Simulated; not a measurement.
The calculation used DFT PBE, scalar-relativistic, plane waves, PAW. Cutoff 420 eV, Γ-centred meshes of about 0.25 Å⁻¹ or finer for metals and 0.3 Å⁻¹ for insulators (2π included), Gaussian smearing. No spin polarisation.

These are static total energies at zero pressure.

Two relaxed structures of Be₂ZnSe:

A. Space group P3 (No. 143), trigonal, a = 3.937 Å, c = 14.217 Å. Around Be on a site of symmetry 3 lie 9 Be at 2.30–2.38 Å and 1 Se at 2.30 Å; Be on a second site of symmetry 3 is surrounded by 3 Be at 2.12 Å and 6 Be at 2.27–2.30 Å; Be on a site of symmetry 1 is surrounded by 9 Be at 2.12–2.38 Å and 1 Zn at 2.47 Å; Zn on its first site has 4 Se at 2.45–2.47 Å and 12 Zn at 3.94–4.17 Å; Se on its first site is surrounded by 4 Zn at 2.45–2.47 Å; 5 more sites not described.

B. Space group Pmm2 (No. 25), orthorhombic, a = 3.518 Å, b = 3.564 Å, c = 9.546 Å. Be on its first site has 4 Se at 2.19–2.30 Å, 9 Be at 3.37–3.64 Å and 4 Be at 3.94 Å; Be on its second site has 2 Se at 2.23 Å, 2 Zn at 2.43 Å and 2 Zn at 2.74 Å; Be on its third site is surrounded by 2 Se at 2.37 Å, 2 Zn at 2.49 Å, 4 Be at 2.53 Å and 2 Zn at 2.84 Å; Zn on its first site is surrounded by 4 Be at 2.43–2.57 Å, 4 Zn at 2.54 Å and 2 Be at 2.84 Å; around Se on its first site lie 4 Be at 2.30–2.37 Å and 2 Be at 2.59 Å; 3 more sites not described.

Question: Which is lower in energy, and by how much?

Answer: A is lower, by 136 meV/atom. A has space group P3 (No. 143), 15.9 Å³/atom and no gap on its mesh; B has space group Pmm2 (No. 25), 15.0 Å³/atom and no gap. Counting Be or Zn atoms around Se (for each partner element, those within 1.25 times its shortest distance or 1.15 times the sum of covalent radii, where it is the nearest in units of that sum or under 1.3; a slash parts the counts of unlike sites), A has Se 4 and B has Se 4/6. The lower one is the more open, so pressure narrows the difference. Both come from trial cells of a structure search.

The zero gap of P3 may come from the functional, which often closes small gaps, or the cell may be a true semimetal. With atoms moved at random, A came back. B had no clear such test and can be a saddle point.

Of two of the runs behind this (PBE cell relaxation; inputs of 8 to 12 atoms), the shorter took 3.8 min of wall time and the longer 7.2 min, on one thread of Intel Xeon 6975P-C (Granite Rapids). Launch command: `dft run input.yaml --threads 1 --pin off --max-ram 2560MiB --backend cpu --events-out ev --progress --plain --runs-dir out`. The hosts were shared with other jobs. The program was a development build.
